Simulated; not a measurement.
The cell below belongs to a search over invented structures; it isn't taken from experiment.

Input and command of a plane-wave DFT calculation:

```yaml
crystal:
  lattice:
    - [0.0, 3.8362531704, 3.8362531704]
    - [3.8362531704, 0.0, 3.8362531704]
    - [3.8362531704, 3.8362531704, 0.0]
  atoms:
    - { symbol: Ho, position: [0.5, 0.5, 0.5] }
    - { symbol: Ho, position: [0.75, 0.75, 0.75] }
    - { symbol: Pt, position: [0.125, 0.125, 0.125] }
    - { symbol: Pt, position: [0.625, 0.125, 0.125] }
    - { symbol: Pt, position: [0.125, 0.125, 0.625] }
    - { symbol: Pt, position: [0.125, 0.625, 0.125] }
basis:
  ecutwfc: 690
kpoints:
  mp_grid: { grid: [8, 8, 8] }
hamiltonian:
  xc: pbe
  pseudopotentials:
    kind: paw
    paw: { Ho: "pseudopotentials/pbe/nc/lanthanide_3plus/Ho.nc.paw" }
scf:
  occupations: { method: gaussian, width: 0.1 }
output:
  forces: true
  stress: true
  eigenvalues: true
relax:
  adjacent_minimum: "off"
  f_tol: 0.01
  max_steps: 80
  cell: { stress_tol: 0.05 }
```

```bash
dft run input.yaml --threads 1 --pin off --max-ram 2816MiB --backend cpu --events-out ev --progress --plain --runs-dir out
```

Processor: Arm Neoverse V2, 1 thread, on a host shared with other jobs.

Question: Estimate time, memory and problem size.

Answer: About 68 s, peak memory 0.59 GiB. It solves 57 bands at 29 k points (after reduction by symmetry) with about 4645 plane waves (on the last cell), in 31 SCF iterations over 4 ionic steps.

With its 4f electrons in the core of a norm-conserving potential, the lanthanide is trivalent by construction, without f bands, f moments or other valences.
